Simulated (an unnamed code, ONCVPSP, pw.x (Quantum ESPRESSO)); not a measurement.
pw.x on bcc W: one setting changed

Potential: optimised norm-conserving Vanderbilt (ONCV), ONCVPSP 4.0.1.1 (patched build), PBE; core [Kr] 4d10 4f14, reference 5s2 5p6 5d4 6s1; waves: 5s+6s: rc 1.50 bohr, ncon 3, nbas 7, qcut 7.8 1/bohr, 3 projectors, debl 2.3 Ha; 5p: rc 1.75 bohr, ncon 4, nbas 8, qcut 8.1 1/bohr, 2 projectors, debl 0.4 Ha; 5d: rc 2.80 bohr, ncon 3, nbas 8, qcut 5.6 1/bohr, 2 projectors, debl 3 Ha; local part: polynomial inside 1.30 bohr (lpopt 5, dvloc0 0 Ha); core correction: Teter function, fcfact 5.25, rcfact 1.55. In the p channel the program set the typed energies aside and used -1.864, 0.250 Ha.

The reference run (k-mesh 14³, cutoffs 65/260 Ry, Fermi–Dirac 0.01 Ry, mixing_beta 0.4, conv_thr 1e-9, no spin) gives -2.75 GPa at 16.130 Å³/atom, where all-electron LAPW gives 0.30 GPa. This run, with its own iteration cap, changes smearing to fermi, a wrong or extreme entry chosen on purpose.

```
&control
  calculation='scf', prefix='x', pseudo_dir='./', outdir='./tmp', tstress=.true., disk_io='none'
/
&system
  ibrav=0, nat=1, ntyp=1, ecutwfc=65, ecutrho=260, nbnd=15,
  occupations='smearing', smearing='fermi', degauss=0.01
/
&electrons
  conv_thr=1e-09, mixing_beta=0.4, electron_maxstep=70
/
ATOMIC_SPECIES
W 1.0 W.UPF
CELL_PARAMETERS angstrom
  -1.59168867 1.59168867 1.59168867
  1.59168867 -1.59168867 1.59168867
  1.59168867 1.59168867 -1.59168867
ATOMIC_POSITIONS crystal
W 0.0000 0.0000 0.0000
K_POINTS automatic
14 14 14 0 0 0
```

```bash
pw.x < W.scf.in > W.scf.out
```

Task: How does the run end?

Result: It stops with "set_occupations: smearing fermi unknown".

```
Error in routine  set_occupations (1):
      smearing fermi unknown
```

One of the runs behind this, made with ONCVPSP, took 6.8 s of wall time on one thread of Arm Neoverse N1. The command was `oncvpsp.x < W.dat > W.out`. The host was shared, so the time is rough. The version of Quantum ESPRESSO was 7.5.
